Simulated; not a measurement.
## What a trial cell of Cu₄Ru relaxes into

Computed with DFT PBE, scalar-relativistic, plane waves, PAW. Cutoff 420 eV, Gaussian smearing, Γ-centred meshes. Cell and atoms relax first on a coarse mesh, the cell is then made exact in the group found at 0.06 to 0.08 Å, and last on a converged mesh; the steps can't lower the symmetry of their start. No spin polarisation.

The guess for Cu₄Ru was proposed by analogy with related compounds (R-3m, No. 166). Its size is a guess.

```
Cu Ru
1.0
     1.29550    0.74796   10.57667
    -1.29550    0.74796   10.57667
     0.00000   -1.49591   10.57667
Cu Ru
4 1
Direct
  0.20000 0.20000 0.20000
  0.60000 0.60000 0.60000
  0.80000 0.80000 0.80000
  0.40000 0.40000 0.40000
  0.00000 0.00000 0.00000
```

Energies over the elements count from the elements' standard structures at the same level, with no fitted energy shifts.

Problem. Which structure results?

Solution. The symmetry stays R-3m (No. 166). The volume per atom grows by 1.6 %, from 12.3 to 12.5 Å³. The shortest distance goes from 2.59 Å (Cu–Ru, Cu–Cu and Ru–Ru) to 2.56 Å (Cu–Cu). Conventional cell: a = 2.614 Å, c = 31.683 Å. Cu on its first site is surrounded by 12 Cu at 2.56–2.61 Å; Cu on its second site is surrounded by 9 Cu at 2.56–2.61 Å and 3 Ru at 2.65 Å; around Ru lie 6 Ru at 2.61 Å and 6 Cu at 2.65 Å.

```cif
data_structure
_symmetry_space_group_name_H-M 'R-3m:H'
_symmetry_Int_Tables_number 166
_cell_length_a 2.6135
_cell_length_b 2.6135
_cell_length_c 31.6829
_cell_angle_alpha 90.000
_cell_angle_beta 90.000
_cell_angle_gamma 120.000
_cell_volume 187.42
loop_
_atom_site_label
_atom_site_type_symbol
_atom_site_symmetry_multiplicity
_atom_site_Wyckoff_symbol
_atom_site_fract_x
_atom_site_fract_y
_atom_site_fract_z
_atom_site_occupancy
Cu1 Cu 6 c 0.33333 0.66667 0.86598 1
Cu2 Cu 6 c 0.66667 0.33333 0.93113 1
Ru1 Ru 3 a 0.00000 0.00000 0.00000 1
```

Problem. How does it come out in energy, and is it a metal?

Solution. The energy over the elements is +0.13 eV/atom and the gap on the 12×12×12 mesh of the 5-atom cell is 0 eV (a metal).

A positive value: parting into the elements would lower its energy.

The last run used Gaussian smearing of 0.10 eV. Symmetry constrained the relaxation, so the result can be a saddle point. Another cell of the same search, in P-3m1, lies 67 meV/atom lower, so this cell isn't the stable form at this level.

Wall-clock times, where recorded: PBE single point (5 atoms), 27 s; PBE cell relaxation (3 runs, 5 to 15 atoms), 33 s to 4.8 min each. They ran on one thread of Arm Neoverse V2. Launch command: `dft run input.yaml --threads 1 --pin off --max-ram 2560MiB --backend cpu --events-out ev --progress --plain --runs-dir out`. Each time covers all that its run computed. The hosts were shared, and the program was a development build.
